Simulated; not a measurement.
All numbers below come from DFT PBE, scalar-relativistic, plane waves, PAW. All cells share a 420 eV cutoff and Γ-centred k meshes spaced at most about 0.3 Å⁻¹ (about 0.25 or finer for metals, 2π included). No spin polarisation.

All energies are static (0 K, no zero-point motion).

Question: Which of these relaxed structures of B2As is the lowest in energy?
1.

Space group C2/m (No. 12). a = 6.986 Å, b = 3.050 Å, c = 3.391 Å, α = 90.00°, β = 90.62°, γ = 90.00°
```json
{"atom": "B", "site": "4i", "symmetry": "m", "x": "0.2055", "y": "0.0000", "z": "0.4795"}
{"atom": "As", "site": "2a", "symmetry": "2/m", "x": "0.0000", "y": "0.0000", "z": "0.0000"}
```

2.

Space group R3m:H (No. 160). a = 2.960 Å, b = 2.960 Å, c = 16.173 Å, α = 90.00°, β = 90.00°, γ = 120.00°
```
atom  site  symmetry       x       y       z
   B    3a        3m  0.0000  0.0000  0.1523
   B    3a        3m  0.3333  0.6667  0.1560
  As    3a        3m  0.0000  0.0000  0.0251
```

Answer: 1. The other, cell 2, lies 142 meV/atom higher. Counting As atoms around B (those within 1.25 times the shortest such distance or 1.15 times the sum of covalent radii; the shortest distance is added where it is long for a bond; a slash parts the counts of unlike sites): cell 1 has B 2; cell 2 has B 1/3 from 2.7 Å. Cell 1 holds B–B chains (shortest 1.65 Å); cell 2 holds B–B nets (shortest 1.71 Å). Both come from invented guesses. Even the lowest of the cells shown lies +0.50 eV/atom against the elements.

Weakly bound directions are ill-defined at this level, which has no dispersion term (R3m), and this can change margins and order among such cells. In C2/m, R3m an odd number of electrons in the primitive cell allows no gap without spin; a larger cell or a magnetic state could open one. Cells relaxed within their symmetry can be saddle points. Some types were kept out of the candidates beforehand, so the set may lack a known form.
